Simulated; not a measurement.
# Al8GaSb10: the cost of one run

Computed with an electronic-structure code (DFT PBE, scalar-relativistic, plane waves, PAW, unless a step's input says otherwise).

1 further run of the same task is left out (set aside as unsound or not needed). Runs told in other sessions of the task aren't counted.

**1. The structure to begin with**

It takes space group Imm2 (No. 44, orthorhombic). The conventional cell has a = 4.401 Å, b = 22.003 Å, c = 6.221 Å, α = 90.00°, β = 90.00°, γ = 90.00°. Al (site symmetry m) has 4 Sb at 2.69 to 2.70 Å in its first shell of neighbours. Ga (site symmetry mm2) is surrounded by 4 Sb at 2.69 Å. Sb (site symmetry mm2) is surrounded by 2 Ga at 2.69 Å and 2 Al at 2.69 Å. Sb (site symmetry m) has 1 Ga at 2.69 Å and 3 Al at 2.69 to 2.70 Å in its first shell of neighbours. Sb (site symmetry m) is surrounded by 4 Al at 2.69 to 2.70 Å.

Structure file:

```xyz
10
Lattice="-2.2007 11.0015 3.1106 2.2007 -11.0015 3.1106 2.2007 11.0015 -3.1106" Properties=species:S:1:pos:R:3 pbc="T T T"
Al    0.0000   13.1995   -0.0002
Al    0.0000    4.3977    0.0013
Al    0.0000   17.6054    0.0013
Al    0.0000    8.8035   -0.0002
Ga    0.0000    0.0000    6.2202
Sb    2.2007    0.0000    1.5524
Sb    0.0000    2.1972    4.6654
Sb    2.2007    4.4017    1.5566
Sb    2.2007   -4.4017    1.5566
Sb    2.2007    8.8043    1.5548
```

It goes back to an entry of the Materials Project, which need not be the stable form.

This cell was relaxed beforehand with the same method: volume 30.12 Å³/atom, gap on the mesh 0.90 eV.

Reference energy of this cell: -38357.1750 eV (10 atoms, 8×8×8 mesh, zero smearing).

**2. Cell: 1 of 2 Ga atoms taken out at random**

From a supercell with 2 Ga sites, 1 are emptied at random; the cell stays neutral and all atoms are shaken by 0.02 Å.

The cell holds 8 Al, 1 Ga, 10 Sb: a = 7.621 Å, b = 7.621 Å, c = 11.643 Å, α = 83.75°, β = 70.90°, γ = 70.56°.

**3. Relaxation without symmetry, coarse mesh**

Cell and atoms move without symmetry, on a coarse mesh with loose thresholds.

Contents of input.yaml:

```yaml
crystal:
  lattice:
    - [4.4013881231, 0.0, -6.2212132974]
    - [-4.4013881231, 0.0, -6.2212132974]
    - [2.2006940615, 11.0015175981, -3.1106066487]
  atoms:
    - { symbol: Al, position: [0.3991012382, 0.0008744284, 0.1974256641] }
    - { symbol: Al, position: [0.9013472178, 0.4986261004, 0.2007364706] }
    - { symbol: Al, position: [0.3000764094, 0.4977501214, 0.401203636] }
    - { symbol: Al, position: [0.8036366903, 0.9973293446, 0.4002034285] }
    - { symbol: Al, position: [0.7009225252, 0.5022930822, 0.598435301] }
    - { symbol: Al, position: [0.1976409927, 0.0009948428, 0.599853469] }
    - { symbol: Al, position: [0.6044073661, 0.9948783253, 0.7988204178] }
    - { symbol: Al, position: [0.1010663421, 0.5015856598, 0.7992081354] }
    - { symbol: Ga, position: [0.0003550319, 0.9984572104, 0.999053061] }
    - { symbol: Sb, position: [0.6256049987, 0.1253128805, 0.9993890499] }
    - { symbol: Sb, position: [0.1305695666, 0.622256226, 0.001591274] }
    - { symbol: Sb, position: [0.019700292, 0.1326605707, 0.2002564172] }
    - { symbol: Sb, position: [0.5286960147, 0.6191594897, 0.1990185425] }
    - { symbol: Sb, position: [0.4237112049, 0.1243957556, 0.4016668731] }
    - { symbol: Sb, position: [0.9223524812, 0.6275302627, 0.3984189749] }
    - { symbol: Sb, position: [0.8259529521, 0.1271166648, 0.6006454579] }
    - { symbol: Sb, position: [0.3293227317, 0.6244919525, 0.6004431677] }
    - { symbol: Sb, position: [0.2222727753, 0.1221562729, 0.8007690432] }
    - { symbol: Sb, position: [0.7214678929, 0.6266964398, 0.802739093] }
  symmetry: { detect: false }
basis:
  ecutwfc: 420
kpoints:
  mp_grid: { grid: [2, 2, 2], shift: [0.5, 0.5, 0.5] }
hamiltonian:
  xc: pbe
scf:
  occupations: { method: gaussian, width: 0.1 }
  lower_state_search: "off"
output:
  forces: true
  stress: true
  eigenvalues: true
relax:
  adjacent_minimum: "off"
  f_tol: 0.04
  max_steps: 50
  cell: { stress_tol: 0.3 }
```

Started as:

```bash
> dft run input.yaml --threads 4 --pin off --max-ram 9216MiB --backend cpu --events-out ev --progress --plain --runs-dir out
```

Q: Estimate wall time and peak memory on 4 threads of Intel Xeon 6975P-C (Granite Rapids), shared host.

About 59 s, with a peak of 1.6 GiB.
